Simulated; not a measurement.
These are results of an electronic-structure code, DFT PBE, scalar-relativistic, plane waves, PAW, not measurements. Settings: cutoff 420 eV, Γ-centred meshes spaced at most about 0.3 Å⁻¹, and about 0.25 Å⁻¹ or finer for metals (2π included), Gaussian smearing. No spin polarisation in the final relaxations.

Temperature and zero-point effects are left out. All come from trial cells, and lower structures may exist.

Question: Order these relaxed structures of ScAlN2 by energy, lowest first, with the energy over the lowest of them.
A.

```
Sc Al N
1.0
     2.40753   -2.12646    0.00000
     2.40753    2.12646    0.00000
    -0.11195    0.00000    5.04981
Sc Al N
1 1 2
Direct
  0.96997 0.96997 0.44925
  0.51071 0.51071 0.00920
  0.43018 0.43018 0.39598
  0.58903 0.58903 0.64558
```

B.

```
Sc Al N
1.0
     2.97719    0.00000    0.00000
     0.00000    3.24130    0.00000
     0.00000    0.00000    5.36211
Sc Al N
1 1 2
Cartesian
  0.0000 0.0000 0.0000
  1.4886 1.6207 2.6811
  0.0000 1.6207 1.4102
  0.0000 1.6207 3.9519
```

C.

```
Sc Al N
1.0
     3.00985    0.00000    0.00000
    -1.50493    2.60661    0.00000
     0.00000    0.00000    5.21214
Sc Al N
1 1 2
Cartesian
  0.0000 0.0000 2.6061
  0.0000 0.0000 0.0000
  0.0000 1.7377 1.1956
  1.5049 0.8689 4.0165
```

Answer: C (0 meV/atom), B (612 meV/atom), A (747 meV/atom). Forms: C P-3m1; B Pmmm; A Cm. Counting N atoms around Al and Sc (those within 1.25 times the shortest such distance or 1.15 times the sum of covalent radii): C has Sc 6, Al 6; B has Sc 4, Al 4; A has Sc 7, Al 2. A holds N–N pairs (shortest 1.46 Å) (bonds between like non-metal atoms; other contacts aren't counted).

Cells relaxed within their symmetry can be saddle points. Some candidate types were left out of the draw beforehand, so a known form may be missing.

Timing: 3 of the runs behind this (PBE cell relaxation; inputs of 4 atoms) took 14 s to 5 min of wall time each, on one thread of Arm Neoverse V2. Launch command: `dft run input.yaml --threads 1 --pin off --max-ram 2560MiB --backend cpu --events-out ev --progress --plain --runs-dir out`. The hosts were shared, so the times are rough. The program was a development build.
